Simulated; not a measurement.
Computed with DFT PBE, scalar-relativistic, plane waves, PAW. Settings: cutoff 420 eV, Γ-centred meshes spaced at most about 0.3 Å⁻¹, and about 0.25 Å⁻¹ or finer for metals (2π included), Gaussian smearing. No spin polarisation in the final relaxations.

These are static total energies at zero pressure. All come from trial cells, and lower structures may exist.

**Question.** These unrelaxed guesses for PdPtSe2 are each relaxed within their symmetry. Order them by the energy at which they end, lowest first.
A.

```
Pd Pt Se
1.0
    -3.76063    3.76063    2.99664
     3.76063   -3.76063    2.99664
     3.76063    3.76063   -2.99664
Pd Pt Se
2 2 4
Direct
  0.25000 0.25000 0.00000
  0.75000 0.75000 0.00000
  0.75000 0.25000 0.50000
  0.25000 0.75000 0.50000
  0.65700 0.15700 0.81400
  0.15700 0.34300 0.50000
  0.34300 0.84300 0.18600
  0.84300 0.65700 0.50000
```

B.

```
Pd Pt Se
1.0
     4.70277    0.00000    0.00000
    -2.35138    4.07272    0.00000
     0.00000    0.00000    4.54024
Pd Pt Se
1 1 2
Direct
  0.00000 0.00000 0.50000
  0.00000 0.00000 0.00000
  0.33333 0.66667 0.78577
  0.66667 0.33333 0.21423
```

C.

```
Pd Pt Se
1.0
     4.58227    0.00000    0.00000
     0.00000    4.58227    0.00000
     0.00000    0.00000    3.95047
Pd Pt Se
1 1 2
Cartesian
  2.2911 2.2911 1.9752
  0.0000 0.0000 0.0000
  2.2911 0.0000 0.0000
  0.0000 2.2911 0.0000
```

D.

```
Pd Pt Se
1.0
     3.82847    0.00000    0.00000
     0.00000    3.82847    0.00000
     0.00000    0.00000    5.40420
Pd Pt Se
1 1 2
Direct
  0.00000 0.00000 0.00000
  0.50000 0.50000 0.50000
  0.00000 0.00000 0.50000
  0.50000 0.50000 0.00000
```

**Answer.** B (ends in P-3m1, 0 meV/atom), D (ends in P4/mmm, 77 meV/atom), C (ends in P4/mmm, 223 meV/atom), A (ends in I4/mcm, 252 meV/atom).

These runs have no spin–orbit coupling, which can matter for Pt. A magnetic state wasn't ruled out in cells without spin, among them P-3m1. Cells relaxed within their symmetry can be saddle points. Some candidate types were left out of the draw beforehand, so a known form may be missing.

Timing: 4 of the runs behind this (PBE cell relaxation; inputs of 4 to 8 atoms) took 2 to 11 min of wall time each, on one thread of Arm Neoverse V2. Launch command: `dft run input.yaml --threads 1 --pin off --max-ram 2560MiB --backend cpu --events-out ev --progress --plain --runs-dir out`. The hosts were shared, so the times are rough. The program was a development build.
